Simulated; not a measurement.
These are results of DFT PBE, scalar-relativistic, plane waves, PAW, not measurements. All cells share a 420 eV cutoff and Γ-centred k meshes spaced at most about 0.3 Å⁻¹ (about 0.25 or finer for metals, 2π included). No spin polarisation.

All energies are static (0 K, no zero-point motion).

Two relaxed structures of Pt₂F:

1.

```
Pt F
1.0
     1.37798    0.79558    6.38419
    -1.37798    0.79558    6.38419
     0.00000   -1.59115    6.38419
Pt F
2 1
Cartesian
  0.0000 0.0000 14.7972
  0.0000 0.0000 10.7154
  0.0000 0.0000 0.0235
```

2.

```
Pt F
1.0
    -1.81236    1.81236    3.47070
     1.81236   -1.81236    3.47070
     1.81236    1.81236   -3.47070
Pt F
2 1
Cartesian
  0.0000 0.0000 4.7868
  0.0000 0.0000 2.1546
  0.0000 0.0000 0.0000
```

Problem. Which is lower in energy, and by how much?

Solution. Cell 1 is lower, by 120 meV/atom. Cell 1 has the anti-3R molybdenite type, space group R3m (No. 160), 14.0 Å³/atom and no gap on its mesh; cell 2 has space group I4/mmm (No. 139), 15.2 Å³/atom and no gap. Counting F atoms around Pt (those within 1.25 times the shortest such distance or 1.15 times the sum of covalent radii, 1.27 where that leaves under three; the shortest distance is added where it exceeds 1.18 times the sum of covalent radii), cell 1 has Pt 3 from 2.6 Å and cell 2 has Pt 1. The denser one is the lower, and pressure would at first widen the difference. In cell 1, around Pt on its first site lie 3 F at 2.56 Å and 9 Pt at 2.76–2.80 Å; Pt on its second site is surrounded by 3 F at 2.62 Å and 9 Pt at 2.76–2.80 Å; around F lie 6 Pt at 2.56–2.62 Å and 6 F at 2.76 Å. In cell 2, Pt has 1 F at 2.15 Å and 5 Pt at 2.63–2.70 Å; F is surrounded by 2 Pt at 2.15 Å. Both come from invented guesses.

Spin–orbit coupling, which can matter for Pt, is left out. In R3m, I4/mmm an odd number of electrons in the primitive cell allows no gap without spin; a larger cell or a magnetic state could open one. A magnetic state wasn't ruled out in cells without spin, among them R3m, I4/mmm. Cells relaxed within their symmetry can be saddle points.
